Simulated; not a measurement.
## Trial structures of Y₄I: starts and ends

Computed with DFT PBE, scalar-relativistic, plane waves, PAW. All cells share a 420 eV cutoff and Γ-centred k meshes spaced at most about 0.3 Å⁻¹ (about 0.25 or finer for metals, 2π included). No spin polarisation in the final relaxations.

Each guess was relaxed in cell and atoms at zero pressure, within the symmetry of its start. All energies are static (0 K, no zero-point motion). Coordination counts Y atoms around I (those within 1.25 times the shortest such distance or 1.15 times the sum of covalent radii, 1.27 where that leaves under three; a plus sign parts nearer from farther groups).

| guess | made from | start group | V start (Å³/atom) | end group | V end (Å³/atom) | coordination at the end | gap on mesh (eV) | E over the lowest end (meV/atom) |
| --- | --- | --- | --- | --- | --- | --- | --- | --- |
| 1 | Ni4Mo type | I4/m | 27.4 | I4/m | 32.2 | I 4+8 | 0 | 47 |
| 2 | random cell | Pm-3m | 30.1 | Pm-3m | 36.3 | I 6 | 0 | 235 |
| 3 | random cell | P4/mmm | 31.6 | P4/mmm | 34.3 | I 8 | 0 | 434 |
| 4 | OsCl4 type | Cmmm | 25.4 | Cmmm | 34.8 | I 6 | 0 | 0 |
| 5 | SnF4 type | I4/mmm | 24.4 | I4/mmm | 33.9 | I 6 | 0 | 39 |
| 6 | CrGa4 type | Im-3m | 28.7 | ? | ? | ? | ? | ? |
| 7 | SnI4 type | P-43m | 30.7 | P-43m | 39.6 | I 4 | 0 | 381 |

Guess 6 as it starts:

```
CELL_PARAMETERS angstrom
-3.29814 3.29814 3.29814
3.29814 -3.29814 3.29814
3.29814 3.29814 -3.29814
ATOMIC_POSITIONS crystal
Y 0.00000 0.00000 0.50000
Y 0.00000 0.50000 0.00000
Y 0.50000 0.00000 0.00000
Y 0.50000 0.50000 0.50000
I 0.00000 0.00000 0.00000
```

**Question.** Predict the end of this guess and its energy over the lowest end.

**Answer.** It ends in space group Im-3m (No. 229), with a = 7.100 Å, 35.8 Å³/atom and no gap. It lies 0.49 eV/atom over the lowest end, above guess 3 and so the highest of the set. Counting Y atoms around I, this end has I 8 and the lowest (guess 4) has I 6.

```
Y I
1.0
    -3.54985    3.54985    3.54985
     3.54985   -3.54985    3.54985
     3.54985    3.54985   -3.54985
Y I
4 1
Cartesian
  1.7749 1.7749 -1.7749
  1.7749 -1.7749 1.7749
  -1.7749 1.7749 1.7749
  1.7749 1.7749 1.7749
  0.0000 0.0000 0.0000
```

Formation energies are uncorrected and refer to the elements' standard structures at the same level.

**Question.** Is the lowest end bound against the elements?

**Answer.** Yes: its formation energy is −0.13 eV/atom. It lies below the elements, which doesn't yet make it stable against other compounds or structures.

For metals, differences of a few meV/atom aren't resolved. These runs have no spin–orbit coupling, which can matter for I. A magnetic state wasn't ruled out in cells without spin, among them Cmmm, I4/mmm, I4/m, Pm-3m, P-43m and others. The reference form of I is held partly by dispersion forces, which this level lacks. Cells relaxed within their symmetry can be saddle points. A lower structure may well exist outside this small set. Some candidate types were left out of the draw beforehand, so a known form may be missing.

Timing: 7 of the runs behind this (PBE cell relaxation; inputs of 5 atoms) took 82 s to 4.3 min of wall time each (median 3.8 min), on one thread of Intel Xeon at 2.5 GHz (Skylake/Cascade Lake). Launch command: `dft run input.yaml --threads 1 --pin off --max-ram 2560MiB --backend cpu --events-out ev --progress --plain --runs-dir out`. The hosts were shared with other jobs. The program was a development build.
